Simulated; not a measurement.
F started in the widest void in cubic perovskite SrZrO3, 41 atoms, charge +1

Method: DFT, PBEsol, PAW, plane waves.

Command:

```sh
dft run in.yaml --threads 8 --pin off --max-ram 118750MiB --runs-dir r --events-out ev --progress --plain --backend cuda --devices 0, --max-vram 170GiB
```

The input less its lattice and atoms (starting moments on atoms near the defect: 2 μB in all):

```yaml
crystal:
  symmetry: { detect: false }
kpoints:
  mp_grid: { grid: [1, 1, 1], shift: [0.25, 0.25, 0.25] }
hamiltonian:
  xc: pbesol
total_charge: 1
magnetization:
  spin_polarized: true
scf:
  occupations: { method: fermi_dirac, width: 0.01 }
relax:
  f_tol: 0.03
  max_steps: 80
  escape_saddle: false
  adjacent_minimum: "off"
output:
  forces: true
  eigenvalues: true
  populations: true
  charged_corrections: { epsilon: 30 }
```

Start:

```xyz
41
Lattice="8.2600 0.0000 0.0000 0.0000 8.2600 0.0000 0.0000 0.0000 8.2600" Properties=species:S:1:pos:R:3 pbc="T T T"
Sr    0.0006    8.2568    8.2561
Sr    0.0231    0.0200    4.1467
Sr    8.2353    4.1278    0.0097
Sr    0.0004    4.1357    4.1003
Sr    4.0997    8.2359    0.0209
Sr    4.1432    8.2315    4.1425
Sr    4.1921    4.1304    0.0162
Sr    4.0961    4.1577    4.1425
Zr    2.0341    2.0524    2.0359
Zr    2.0563    2.0718    6.2092
Zr    2.0819    6.2148    2.0312
Zr    2.0607    6.2142    6.1516
Zr    6.2170    2.0694    2.0678
Zr    6.1899    2.0911    6.1564
Zr    6.2058    6.2208    2.0753
Zr    6.1819    6.1560    6.2185
O     2.0497    2.1127    8.2360
O     2.0923    2.0481    4.1133
O     2.0306    6.2132    0.0079
O     2.0556    6.1831    4.1548
O     6.1608    2.0636    0.0163
O     6.2008    2.0640    4.1328
O     6.1785    6.2330    8.2359
O     6.1794    6.2274    4.1281
O     0.0238    2.0702    2.0772
O     0.0214    2.0724    6.1723
O     8.2581    6.2150    2.0704
O     0.0152    6.1878    6.2283
O     4.1690    2.0661    2.0756
O     4.1544    2.0526    6.1749
O     4.1408    6.1487    2.0845
O     4.1263    6.2096    6.1830
O     2.0854    0.0063    2.0962
O     2.0763    0.0015    6.2072
O     2.0856    4.1352    2.0695
O     2.0476    4.1275    6.2064
O     6.2075    8.2577    2.0098
O     6.2370    0.0013    6.2048
O     6.1848    4.1404    2.0665
O     6.1899    4.1305    6.2106
F     4.1579    6.2002    4.1222
```

Steps:

```json
{"step": "start", "energy less the first (eV)": "0.000", "largest force component (eV/Å)": "4.519"}
{"step": "1", "energy less the first (eV)": "-2.112", "largest force component (eV/Å)": "1.068"}
{"step": "2", "energy less the first (eV)": "-2.716", "largest force component (eV/Å)": "0.896"}
{"step": "3", "energy less the first (eV)": "-3.358", "largest force component (eV/Å)": "1.207"}
{"step": "4", "energy less the first (eV)": "-3.790", "largest force component (eV/Å)": "0.887"}
{"step": "5", "energy less the first (eV)": "-4.337", "largest force component (eV/Å)": "0.575"}
{"step": "6", "energy less the first (eV)": "-4.619", "largest force component (eV/Å)": "0.361"}
{"step": "7", "energy less the first (eV)": "-4.829", "largest force component (eV/Å)": "0.310"}
{"step": "8", "energy less the first (eV)": "-4.864", "largest force component (eV/Å)": "0.301"}
{"step": "9", "energy less the first (eV)": "-4.972", "largest force component (eV/Å)": "0.296"}
{"step": "10", "energy less the first (eV)": "-5.013", "largest force component (eV/Å)": "0.406"}
{"step": "11", "energy less the first (eV)": "-5.044", "largest force component (eV/Å)": "0.318"}
{"step": "12", "energy less the first (eV)": "-5.087", "largest force component (eV/Å)": "0.149"}
{"step": "13", "energy less the first (eV)": "-5.114", "largest force component (eV/Å)": "0.285"}
{"step": "14", "energy less the first (eV)": "-5.262", "largest force component (eV/Å)": "0.792"}
{"step": "15", "energy less the first (eV)": "-5.663", "largest force component (eV/Å)": "1.721"}
{"step": "16", "energy less the first (eV)": "-6.192", "largest force component (eV/Å)": "2.292"}
{"step": "17", "energy less the first (eV)": "-6.594", "largest force component (eV/Å)": "1.690"}
{"step": "18", "energy less the first (eV)": "-6.766", "largest force component (eV/Å)": "0.415"}
{"step": "19", "energy less the first (eV)": "-6.791", "largest force component (eV/Å)": "0.431"}
{"step": "20", "energy less the first (eV)": "-6.835", "largest force component (eV/Å)": "0.483"}
{"step": "21", "energy less the first (eV)": "-6.853", "largest force component (eV/Å)": "0.218"}
{"step": "22", "energy less the first (eV)": "-6.871", "largest force component (eV/Å)": "0.037"}
{"step": "23", "energy less the first (eV)": "-6.876", "largest force component (eV/Å)": "0.041"}
{"step": "24", "energy less the first (eV)": "-6.876", "largest force component (eV/Å)": "0.025"}
```

A structure on the way, about -2.72 eV from the start:

```
Sr Zr O F
1.0
     8.26000    0.00000    0.00000
     0.00000    8.26000    0.00000
     0.00000    0.00000    8.26000
Sr Zr O F
8 8 24 1
Direct
  0.00005 0.01413 0.99764
  0.00155 0.00868 0.49990
  0.99834 0.48357 0.99838
  0.00067 0.49437 0.49642
  0.49741 0.00395 0.00219
  0.49708 0.03617 0.49887
  0.50621 0.49443 0.00007
  0.49623 0.46661 0.49811
  0.24915 0.24964 0.25105
  0.24904 0.25151 0.75192
  0.24818 0.74967 0.24525
  0.24540 0.75046 0.75087
  0.74908 0.25077 0.24769
  0.74933 0.24976 0.74818
  0.75529 0.75120 0.24795
  0.75209 0.75062 0.75556
  0.25262 0.25328 0.00142
  0.24925 0.25126 0.50107
  0.24617 0.75109 0.00143
  0.21741 0.74891 0.50107
  0.74811 0.25109 0.99890
  0.75335 0.24849 0.49932
  0.74977 0.75218 0.00068
  0.78231 0.75403 0.50023
  0.00087 0.25091 0.25246
  0.00040 0.25006 0.74719
  0.00098 0.74912 0.25002
  0.99860 0.74961 0.75515
  0.50023 0.25263 0.24657
  0.50057 0.24724 0.75186
  0.50127 0.74649 0.21884
  0.49939 0.75274 0.78034
  0.25450 0.99895 0.25292
  0.24863 0.99978 0.75145
  0.25054 0.50075 0.25326
  0.25028 0.50098 0.75069
  0.75102 0.99938 0.24447
  0.75636 0.00011 0.75326
  0.75316 0.50136 0.24758
  0.75109 0.50165 0.75111
  0.50459 0.75167 0.49806
```

End:

```xyz
41
Lattice="8.2600 0.0000 0.0000 0.0000 8.2600 0.0000 0.0000 0.0000 8.2600" Properties=species:S:1:pos:R:3 pbc="T T T"
Sr    0.0032    0.1608    0.0691
Sr    0.0566    0.1406    4.3650
Sr    8.1611    4.1230    8.2465
Sr    8.0991    4.0201    4.1382
Sr    4.0897    0.0131    0.0877
Sr    4.1052    0.0264    4.3579
Sr    3.8978    4.1023    8.2216
Sr    3.8749    4.0623    4.0244
Zr    1.9633    2.0439    2.1140
Zr    1.9939    2.0781    6.2497
Zr    2.0439    6.1774    2.1147
Zr    1.9929    6.1871    6.2147
Zr    6.0862    2.0611    2.1300
Zr    6.0898    2.1006    6.2587
Zr    6.0672    6.2080    2.0166
Zr    6.0995    6.2412    6.3431
O     1.6893    2.3483    0.0473
O     2.2344    1.7708    4.1788
O     1.9426    5.8020    8.2451
O     2.3538    6.4690    4.1505
O     6.3481    1.7674    0.0663
O     5.8366    2.4145    4.1946
O     6.1613    6.6534    0.0253
O     8.0350    6.3137    3.0195
O     8.1564    1.7865    2.3982
O     8.1660    2.3008    6.0066
O     8.1980    6.3498    1.5633
O     8.1468    5.9285    5.9876
O     4.0212    2.3450    1.8568
O     4.0398    1.7831    6.5312
O     4.0550    5.8519    1.8713
O     4.0598    6.5450    6.3964
O     2.1343    8.2325    1.7455
O     1.6585    8.2596    6.4490
O     1.7308    4.1196    2.4456
O     2.2964    4.1102    5.9580
O     5.7746    8.2278    2.4144
O     6.3144    0.0108    5.8420
O     6.4228    4.1541    1.9048
O     5.9127    4.1677    6.6222
F     5.6738    5.8366    4.1929
```

Self-consistency was reached.

Time: 23 s of wall time on one NVIDIA GB200 with 8 processor threads, on a host shared with other runs; peak host memory 1.8 GiB.

**Question.** How much energy did the relaxation gain, and which atom moved most?

**Answer.** 6.88 eV in 24 steps, from a start with small random displacements (neighbours that lie too close to an added atom are first pushed off) (the gain also holds any tilting of the ideal host); atom 24 (O) moved 2.16 Å, the median atom 0.35 Å (drift of the whole cell removed).

The moment started at 2 μB and ended at 0.0 μB; no other spin state is shown. The program warned that the state may not be the lowest. The one k point has no symmetry partners, which can distort the end along one axis.
